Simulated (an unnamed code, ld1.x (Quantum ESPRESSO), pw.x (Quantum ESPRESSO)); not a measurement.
## Equation-of-state test of one ultrasoft potential (aluminium (Al))

```
Element                 : Al (Z = 13)
Generator               : ld1.x (Quantum ESPRESSO) 7.5
Type                    : ultrasoft
Functional              : LDA (PW92)
Relativity              : scalar-relativistic
Frozen core             : [Ne]
Valence charge          : 3
Reference configuration : 3s1 3p0 (charge +2)
Partial waves           : 3s (bound): rcut 1.90, rcutus 2.05 bohr; 3s channel at 0.4 Ry: rcut 1.90, rcutus 2.05 bohr; 3p (bound, empty): rcut 1.65, rcutus 2.15 bohr; 3p channel at 1.8 Ry: rcut 1.65, rcutus 2.15 bohr
Local potential         : all-electron potential smoothed inside 1.55 bohr (lloc = -1)
Core correction         : Bessel-smoothed model core inside 1.10 bohr
Augmentation charge     : PSQ, radius 1.40 bohr
```

Atomic tests: cutoffs needed: 6 Ry and 8 Ry (the cutoffs (Ry, on a coarse ladder) from which the occupation-weighted sum of valence levels, in a spherical-Bessel basis at the reference potential, stays within 10 and 1 mRy of its value at 400 Ry); ghost test: no extra level below or beside the all-electron valence levels (s, p, d, f tested) (spherical-Bessel basis up to 400 Ry, 20 bohr box); largest excitation error: -12 meV (all-electron minus pseudo) for 3s2 3p0.5, out of 7 test configurations.

Crystal test: sc Al in pw.x 7.5, no spin, 12³ k-points, Fermi–Dirac smearing 0.01 Ry, cutoffs 40/320 Ry. The reference is all-electron LAPW (unnamed code) with the same functional, mesh and smearing; V0 and B0 come from Birch–Murnaghan fits to the pressures at five volumes. Errors are pseudo minus all-electron; Δ is the rms difference of the E(V) curves that follow from these fits, minima aligned, over ±6 % about the mean V0. Mesh and smearing are coarse, so the numbers serve the comparison and aren't converged zero-temperature values; the lattice is a test structure that the element need not adopt.

| V (Å³/atom) | P all-electron (GPa) | P pseudo (GPa) |
| --- | --- | --- |
| 18.267 | 3.82 | 4.65 |
| 18.747 | 1.93 | 2.69 |
| 19.228 | 0.27 | 0.97 |
| 19.709 | -1.18 | -0.53 |
| 20.189 | -2.45 | -1.85 |

All-electron: a0 = 2.683 Å (V0 = 19.31 Å³/atom), B0 = 60.7 GPa.

Pseudopotential: mean pressure error (GPa): +0.71; a0 (Å): 2.693; a0 error (%): +0.37; B0 error (%): -1.1; Δ (meV/atom): 2.9.

At the middle volume, how do free energy and pressure move when the wave cutoff is lowered (ecutrho held at 320 Ry)?

```json
{"cutoff (Ry)": "18", "shift of F (meV/atom)": "+4.0", "shift of P (GPa)": "-0.09"}
{"cutoff (Ry)": "24", "shift of F (meV/atom)": "+1.1", "shift of P (GPa)": "-0.00"}
{"cutoff (Ry)": "32", "shift of F (meV/atom)": "+0.3", "shift of P (GPa)": "-0.01"}
```

The 8 pw.x runs together took about 54 s on one core of a shared server CPU.
